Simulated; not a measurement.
## Hf3W: rattling a relaxed structure

These are results of DFT PBE, scalar-relativistic, plane waves, PAW, not measurements. Plane waves to 420 eV, a k mesh through Γ of 8×8×8 on the computed 8-atom cell and Gaussian smearing (0.10 eV); no spin polarisation.

The cell below (8 atoms, Pm-3n (No. 223)) is relaxed within its symmetry. It is a trial structure, and others of Hf3W can lie lower.

```
CELL_PARAMETERS angstrom
5.46360 0.00000 0.00000
0.00000 5.46360 0.00000
0.00000 0.00000 5.46360
ATOMIC_POSITIONS crystal
Hf 0.00000 0.50000 0.25000
Hf 0.00000 0.50000 0.75000
Hf 0.25000 0.00000 0.50000
Hf 0.75000 0.00000 0.50000
Hf 0.50000 0.75000 0.00000
Hf 0.50000 0.25000 0.00000
W 0.00000 0.00000 0.00000
W 0.50000 0.50000 0.50000
```

For the test it was strained at random by about 1.5 %, the atoms were moved at random (σ = 0.15 Å), and all was relaxed without symmetry on a coarse k mesh with 0.1 eV smearing.

For metals, differences of a few meV/atom aren't resolved. Spin–orbit coupling is left out.

**Question.** Does it come back?

**Answer.** It doesn't return. The energy falls by 22 meV/atom on that mesh, the volume changes by +1.5 %, and the end has space group R32 (No. 155) at a loose tolerance.

Cost: 3 runs of about 8.5 core-minutes in all, on Intel Xeon 6975P-C (Granite Rapids) (shared hosts).